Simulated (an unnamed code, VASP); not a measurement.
# Al95N95O (V_Al-O_N): VASP beside the unnamed code

Wanted: the spread between two codes on one cell, functional and k mesh. The cell is taken from a series of runs on this material, whose earlier steps may have relaxed, scaled, displaced or heated it; both programs get it as it stands.

Main program and level: unnamed code; plane waves, with VASP 6.6.1 beside it; PBE.

## 1. The starting structure

The cell holds 191 atoms: 95 Al, 95 N and 1 O. Its edges and angles: a = 12.521 Å, b = 12.521 Å, c = 15.054 Å, α = 90.0°, β = 90.0°, γ = 120.0°. It derives from AlN (AlN (P6_3mc)). Nearest the centre at fractional (0.417, 0.333, 0.499): N127 at 2.11 Å, N151 at 2.11 Å, N128 at 2.18 Å, O191 at 2.19 Å, Al32 at 3.07 Å, Al55 at 3.07 Å, Al33 at 3.08 Å, Al57 at 3.08 Å. The cell carries charge −1.

## 2. The unnamed code: single point, PBE

The unnamed code runs on its default PAW (the set named soft_2) files.

With cell and atoms fixed, the geometry can't cause a difference; cores, projectors, grids and the points listed under the comparison can.

The input, input.yaml:

```yaml
crystal:
  checkpoint: "../qm1_M1.relax_smeared.run"
  host: checkpoint
total_charge: -1
basis:
  ecutwfc: 420
  xc_grid: 2
hamiltonian:
  xc: pbe
kpoints:
  mp_grid: { grid: [1, 1, 1] }
magnetization:
  spin_polarized: true
  initial_magnetization: 1
  spin_locking: { lock_magnetization: hard }
scf:
  occupations: { method: fermi_dirac, width: 0.01 }
  max_iter: 80
output:
  forces: true
  eigenvalues: true
  charged_corrections:
    epsilon: [4.48, 4.48, 4.7]
    static_epsilon: [8.29, 8.29, 9.84]
    defect_position: [0.416667, 0.333333, 0.499]
  eigenstates: { localisation: true }
  populations: true
  efg: {}
  band_densities: [{ bands: [v1, v1] }, { bands: [c1, c1] }]
  write_density: true
  write_potential: true
  volumetric_format: npy
  elf: true
checkpoint:
  read: "../qm1_M1.relax_smeared.run"
  write: "../qm1_M1.point.run"
  compress: false
  write_wavefunctions: false
  write_every: 100000
```

Run with:

```console
$ dft run input.yaml --threads 4 --pin off --max-ram 18841MiB --backend cpu --events-out ev --progress --plain --runs-dir out
```

Numbers of over 12 decimals in the logs are rounded to 6 here.

The program printed:

```text
crystal.checkpoint: the structure is that of <dir>, a `relax` run, at its step 7: its result, under pbe at a charge of -1 e; 191 atoms read, 0 with a starting moment; crystal.structure_sha256 for this input is
Engine: dft, aarch64-unknown-linux-gnu
Pseudopotentials: kind: paw
Pseudopotential: Al, paw, valence charge 3, recommended cutoff 420 eV (normal), Al.paw
Pseudopotential: N, paw, valence charge 5, recommended cutoff 420 eV (normal), N.paw
Pseudopotential: O, paw, valence charge 6, recommended cutoff 420 eV (normal), O.paw
Functional definition: PBE
  parameter kappa = 0.804
  parameter beta = 0.066725
  exchange = pbe_x(kappa = kappa, mu = beta*pi^2/3)
  correlation = pbe_c(beta = beta)
Crystal: 191 atoms, lattice volume = 2043.865 Å³
Basis set: ecut = 420 eV, 39903 PW (Γ), exchange–correlation on 180×180×216 points (8 copies of the dense FFT grid, shifted against one another)
Bands: 575, of which v1, the nominal top of the filled ones, is band 384 counted from 1 (383 counted from 0)
Symmetry: 1 space group operations
Space group: P1 (ITA 1), of the structure as read, at distance tolerance 1.3e-4 Å
Magnetic group: BNS 1.1 (UNI 1), of the structure as read, at distance tolerance 1.3e-4 Å
k-points: 1
Non-local potential: Al, projectors of the file, l = 0: 2, l = 1: 2, l = 2: 1
Non-local potential: N, projectors of the file, l = 0: 2, l = 1: 2, l = 2: 1
Non-local potential: O, projectors of the file, l = 0: 2, l = 1: 2, l = 2: 1
PAW form: soft (Blöchl's): semilocal exchange-correlation on the pseudo side does not see the compensation charge
PAW one-centre angular grid: Al, 110 points (default); XC on 64 Gauss nodes
PAW one-centre angular grid: N, 110 points (default); XC on 64 Gauss nodes
PAW one-centre angular grid: O, 110 points (default); XC on 64 Gauss nodes
Initial density: read from a saved state, or passed on in memory by an earlier SCF of this step, an earlier step, the calling program or the single point that the run made first
Stability of the state it starts from, as read at its close in the collinear treatment: not read negative (Ritz values of 1 − χ₀K, real part plus size of imaginary part, from 1.1 to 1.4, by its mixing steps under no symmetry); read among states of the locked total moment alone; its run was given moments
Starting moments: Σ|m| = 1 μB on 191 of 191 sites; this step starts from the density that it was given
Initial wavefunctions: those read from a saved state, or passed on in memory by an earlier step or the calling program
Functional: x = pbe(κ = 0.804, μ = 0.219515), c = pbe(β = 0.066725)
SCF iter   1: F=—  HF=-88358.336353 eV  |F-HF|=—  |Δ(HF+E_count)|=         —  Δρ=3.15e-7 (↑8.29e-8 ↓3.15e-7)  dr2=4.56e-9  dr2_m=4.25e-10  M=1.000 μB ∫|m|=1.092 μB  β_m=0.30  ethr=1.88e-12  ⟨swp⟩=3.0  Hψ=2654  notcnv=0
preconditioner: auto → Resta (q_TF=auto, 2.317 Å⁻¹)  ε∞=4.1  [insulator: Δε(μ)=0.024 eV  Ē_g=12.978 eV  σ=0.010 eV  W_gap=0.53  n_scr=436 (ndim 8)  ℏωp=22.7 eV  f_vac=0.000  D(μ)=35.89/eV (n_scr^D=212)  ε∞_Penn≈4.1]
spin=Collinear: Resta preconditioning applied to the charge; magnetization (m = ρ↑ − ρ↓) channel mixes plain (no charge-response kernel on spin).
SCF iter   2: F=—  HF=-88358.336353 eV  |F-HF|=—  |Δ(HF+E_count)|=   1.46e-9  Δρ=1.45e-6 (↑7.30e-8 ↓1.45e-6)  dr2=9.02e-8  dr2_m=9.21e-9  M=1.000 μB ∫|m|=1.092 μB  β_m=0.18  ethr=1.00e-12  ⟨swp⟩=6.0  Hψ=4199  notcnv=0  recentre
SCF iter   3: F=-88358.336353 eV  HF=-88358.336353 eV  |F-HF|=2.91e-10  |Δ(HF+E_count)|=   1.54e-9  Δρ=1.01e-7 (↑4.99e-8 ↓1.01e-7)  dr2=5.52e-10  dr2_m=4.16e-11  M=1.000 μB ∫|m|=1.092 μB  ethr=1.00e-12  ⟨swp⟩=6.0  Hψ=4049  notcnv=0
SCF 1 converged in 3 iterations: F = -88358.336353 eV  dr2 = 5.52e-10
  greatest PAW one-centre occupation: 0.859 electrons in one spin orbital (limit 2), on the O atom at site 54 (counted from 0), in its partial waves of l = 0
SCF converged after 3 iterations
Stability checked in part: among states of this total moment the steps that led to this state did not find it unstable. No probe was made; neither looks for a lower state of another moment (fixed_total_moment; see scf.lower_state_search)
Magnetization: 1.0000 μB (384.0000 up, 383.0000 down)
Absolute magnetization: 1.0945 μB (∫|ρ↑−ρ↓|, with the PAW one-centre terms)
Spin contamination: 0.0038 ħ² per cell (⟨S²⟩ above its minimum at these occupations)
[...]
--- Löwdin populations: 191 sites ---
  site symbol       q [e]    m [muB]
     0     Al      1.9103    -0.0000
     1     Al      1.9131    -0.0000
     2      N      6.0327     0.0009
     3      N      6.0341     0.0001
     4     Al      1.8384    -0.0005
     5     Al      1.9093    -0.0001
     6      N      6.0329     0.0007
     7      N      6.0319     0.0003
     8     Al      1.9104     0.0000
     9     Al      1.9101    -0.0000
    10      N      6.0296    -0.0000
    11      N      6.0333     0.0007
    12     Al      1.9114     0.0000
    13     Al      1.9088    -0.0011
    14      N      6.0319     0.0002
    15      N      6.0315     0.0067
    16     Al      1.9092    -0.0065
    17     Al      1.9090    -0.0001
    18      N      6.0237     0.0351
    19      N      6.0353     0.0001
    20     Al      1.9099     0.0000
    21     Al      1.9102     0.0000
    22      N      6.0329     0.0002
    23      N      6.0324     0.0006
[...]
183     Al      1.9119     0.0006
   184     Al      1.9111     0.0000
   185      N      6.0319     0.0000
   186      N      6.0320     0.0002
   187     Al      1.9102     0.0000
   188     Al      1.9101    -0.0000
   189      N      6.0319     0.0000
   190      N      6.0314     0.0000
  spilling = 0.008049 (of n_electrons = 767.000000)
--- Band densities, each state counted as filled ---
  window                                       electrons  max residual (eV)  cut levels
  bands: [v1, v1]                    1.000000 + 1.000000             1.5e-8           0
  bands: [c1, c1]                    1.000000 + 1.000000             1.5e-6           0
```

Elapsed: 84 s, on 4 threads of Arm Neoverse V2, shared host; peak memory 5.5 GiB.

In the SCF lines HF is the Harris–Foulkes energy and dr2 the Hartree energy of the density residual, in eV; the loop may stop once dr2 is under the threshold and the program's other checks hold. Hψ counts applications of the Hamiltonian.

## 3. VASP: single point, PBE

The same cell, functional, mesh and smearing now go to VASP, with its own data sets.

Lines of VASP's logs that name or quote its potential files are left out.

The input, INCAR:

```
SYSTEM = Al95N95O
PREC = Accurate
ENCUT = 520
EDIFF = 1E-06
NELM = 200
ISMEAR = -1
SIGMA = 0.01
LREAL = Auto
ALGO = Normal
GGA = PE
NELECT = 767
NBANDS = 517
ISPIN = 2
MAGMOM = -0 -0 0 -0 0 0 0 -0 0 -0 0 0 -0 0 -0 -0 0 0 0 -0 -0 0 0 0 -0 -0 0 0 0 -0 -0 0 -0 -0 0 0 -0 -0 0 0 0 0 -0 0 0 0 0 0 -0 0 -0 -0 0 0 0 0 -0 0 0 0 -0 -0 -0 0 0 0 0 -0 0 -0 0 0 -0 0 -0 -0 -0 -0 -0 0 -0 0 0 -0 -0 -0 0 0 0 0 0 0 0 0 0 0 0 0 0 -0 0 0 0 0.03 -0 0 0 -0 -0 0 -0 -0 0 0 0 0 0 0 0 -0 0 0 0.01 0 0 0 0.23 0.09 0.01 -0 0 0 0.01 0 0 0 0 0 0 0 0 0 0 0 0 0 -0 0 0 0 0.24 -0 0.01 0 0 0 0 0 -0 0 0 0 0 -0 0 -0 0 0 -0 0 -0 0 0 0 0.03 -0 0 -0 0 -0 0.01 -0 0 0 0 0 0 0 0 0 0
LORBIT = 11
LWAVE = .FALSE.
LCHARG = .FALSE.
ISIF = 2
NUPDOWN = 1
LASPH = .TRUE.
GGA_COMPAT = .FALSE.
```

The input, POSCAR:

```
Al95N95O
1.0
   12.5209048466      0.0000000000      0.0000000000
   -6.2604524233     10.8434216755      0.0000000000
    0.0000000000      0.0000000000     15.0539412422
Al N O
95 95 1
Direct
    0.1669012687      0.0835344749      0.1654598179
    0.0839911145      0.1674963563      0.3319466861
    0.1659519758      0.0820998949      0.4988993778
    0.0847854714      0.1674761654      0.6655737148
[... 4 atom lines left out ...]
    0.1684791352      0.3337717820      0.4999307624
[... 16 atom lines left out ...]
    0.3331896584      0.1662757804      0.3317018993
    0.4162482695      0.0820834772      0.4989054763
    0.3345663213      0.1690019024      0.6668115879
[... 3 atom lines left out ...]
    0.3339859813      0.4169472916      0.3337247148
    0.3346274495      0.4165922219      0.6650915760
[... 4 atom lines left out ...]
    0.4174717370      0.5831676327      0.4996225354
[... 10 atom lines left out ...]
    0.5836103869      0.1674911998      0.3319447146
[... 1 atom line left out ...]
    0.5828046062      0.1674653184      0.6655897406
[... 3 atom lines left out ...]
    0.5830365660      0.4169342255      0.3336709392
    0.6654219630      0.3337181983      0.4999713828
    0.5821167486      0.4166037569      0.6651315625
[... 3 atom lines left out ...]
    0.5832746758      0.6664494683      0.3323742014
    0.6658136395      0.5832354284      0.4996549449
    0.5833855389      0.6666657361      0.6659707625
[... 33 atom lines left out ...]
    0.1666612987      0.0832330944      0.2928956519
    0.0849937604      0.1665849982      0.4593381498
    0.1679370299      0.0836264377      0.6251090455
[... 3 atom lines left out ...]
    0.1664213632      0.3329391566      0.2915467143
    0.0819393095      0.4159517207      0.4599340390
    0.1662472839      0.3333816601      0.6269272620
[... 10 atom lines left out ...]
    0.0825933540      0.9157896771      0.4598091928
[... 4 atom lines left out ...]
    0.4166821281      0.0832347475      0.2928970422
    0.4158119632      0.0836172758      0.6251129553
    0.3316323135      0.1631422985      0.7950595106
[... 2 atom lines left out ...]
    0.4160147787      0.3319276480      0.2935138710
    0.3250270502      0.4262718476      0.4555192107
    0.4167878503      0.3333905176      0.6439454379
    0.3318117955      0.4188539775      0.7945006511
[... 2 atom lines left out ...]
    0.4176028512      0.5839991606      0.2914243571
[... 1 atom line left out ...]
    0.4173541489      0.5847918615      0.6269193155
[... 4 atom lines left out ...]
    0.3333051349      0.9157895302      0.4598091329
[... 5 atom lines left out ...]
    0.5816951226      0.1665850406      0.4593423314
[... 4 atom lines left out ...]
    0.6666222659      0.3329455248      0.2915569013
    0.6014156911      0.4262966886      0.4555214256
    0.6672643447      0.3333790014      0.6269421705
    0.5871889818      0.4188668298      0.7945226889
[... 2 atom lines left out ...]
    0.6665047331      0.5839911749      0.2914334157
    0.5842361622      0.6683701942      0.4595538260
    0.6675620190      0.5847962843      0.6269292313
[... 16 atom lines left out ...]
    0.8340960207      0.4159532262      0.4599328146
[... 15 atom lines left out ...]
    0.3208247508      0.1415282939      0.4527913039
```

The input, KPOINTS:

```
Automatic mesh
0
Gamma
1 1 1
0 0 0
```

The projector-augmented-wave data sets are Al, N and O (PBE family, release 64).

Run with:

```console
$ export OMP_NUM_THREADS=3
$ mpirun -np 1 vasp_gam
```

The program printed:

```text
[banner, memory and clock lines left out]
running    1 mpi-ranks, on    1 nodes
[...]
Offloading initialized ...    1 GPUs detected
[...]
LDA part: xc-table for (Slater+PW92), standard interpolation
 POSCAR, INCAR and KPOINTS ok, starting setup
[...]
entering main loop
       N       E                     dE             d eps       ncg     rms          rms(c)
DAV:   1     0.551628935874E+04    0.55163E+04   -0.40680E+05  2076   0.143E+03
DAV:   2    -0.101731839465E+04   -0.65336E+04   -0.61820E+04  2670   0.320E+02
DAV:   3    -0.162156682955E+04   -0.60425E+03   -0.59850E+03  2488   0.100E+02
DAV:   4    -0.163487202933E+04   -0.13305E+02   -0.13248E+02  2464   0.163E+01
DAV:   5    -0.163514512721E+04   -0.27310E+00   -0.27270E+00  2448   0.233E+00BRMIX: very serious problems
 the old and the new charge density differ
 old charge density:   766.00000 new  766.99999
    0.836E+01
DAV:   6    -0.140984072677E+04    0.22530E+03   -0.95154E+02  2408   0.350E+01    0.298E+01
DAV:   7    -0.141028022223E+04   -0.43950E+00   -0.32643E+01  2376   0.727E+00    0.208E+01
DAV:   8    -0.140947696829E+04    0.80325E+00   -0.40093E+00  2592   0.373E+00    0.102E+01
DAV:   9    -0.141072775216E+04   -0.12508E+01   -0.10766E+01  2472   0.252E+00    0.893E+00
[...]
DAV:  23    -0.140981742441E+04    0.13967E-04   -0.11543E-04  2416   0.128E-02    0.398E-02
DAV:  24    -0.140981742991E+04   -0.55066E-05   -0.14845E-05  2216   0.691E-03    0.229E-02
DAV:  25    -0.140981743058E+04   -0.66565E-06   -0.46239E-06  1904   0.260E-03
   1 F= -.14098174E+04 E0= -.14098121E+04  d E =-.107231E-01  mag=     0.9993
```

Parts of OUTCAR (step 3):

```text
 magnetization (x)
# of ion       s       p       d       tot
------------------------------------------
    1       -0.000  -0.000   0.000  -0.000
    2       -0.000  -0.000   0.000  -0.000
    3       -0.000   0.000   0.000   0.000
    4       -0.000  -0.000   0.000  -0.000
    5        0.000   0.000   0.000   0.000
    6        0.000   0.000   0.000   0.000
[...]
189        0.000   0.000   0.000   0.000
  190       -0.000   0.000   0.000   0.000
  191       -0.000   0.000   0.000   0.000
--------------------------------------------------
tot          0.016   0.646   0.000   0.662
```

The run ends at a pressure of 0.70 GPa, with forces up to 0.019 eV/Å.

## 4. Side by side

Known differences besides the potentials themselves: VASP starts from the moments at which the unnamed code ended; the cutoff is 420 eV in the unnamed code and 520 eV in VASP (PREC = Accurate, projectors in real space); site moments are counted in spheres of each program's own size. Total energies have different zeros and are not compared.

The two programs side by side:

```
                             quantity  unnamed  VASP  difference
total moment, fixed by the input (μB)    1.00  1.00        0.00
                  moment on N151 (μB)    0.24  0.23        0.00
                  moment on N127 (μB)    0.23  0.23       +0.01
                  moment on N128 (μB)    0.09  0.08        0.00
```

The largest component of a force difference here is 16 meV/Å. VASP's last cycles still show a density residual of 2e-03, so its state may not be settled. The cell carries a charge of -1 e against a uniform background, so its pressure also hangs on how the neutralising background is counted, and in a defect's cell a gap may be the spacing between its levels.

## 5. Outcome

```yaml
difference_in_moment_on_n127_single_point_pbe: 0.0050 μB
```

In words: The difference in moment on N127 is 0.0050 μB (single point, PBE). Such differences can come from data sets, numerical settings and the points named under the comparisons, not from the functional's error against experiment.

[Lines on the potential files, build, host, timing and source positions are cut from VASP's logs without a mark.]

[Logs are printed without paths, hosts, clocks, repeated set-up lines and the standing remarks that a program may print on its own settings, such as how far it seeks lower states.]

[Hosts, paths, dates, database ids (printed as entryN), source tags and the programs' standing remarks are cut or masked in the printed files.]

[VASP runs that did not converge can be left out without a line of their own.]
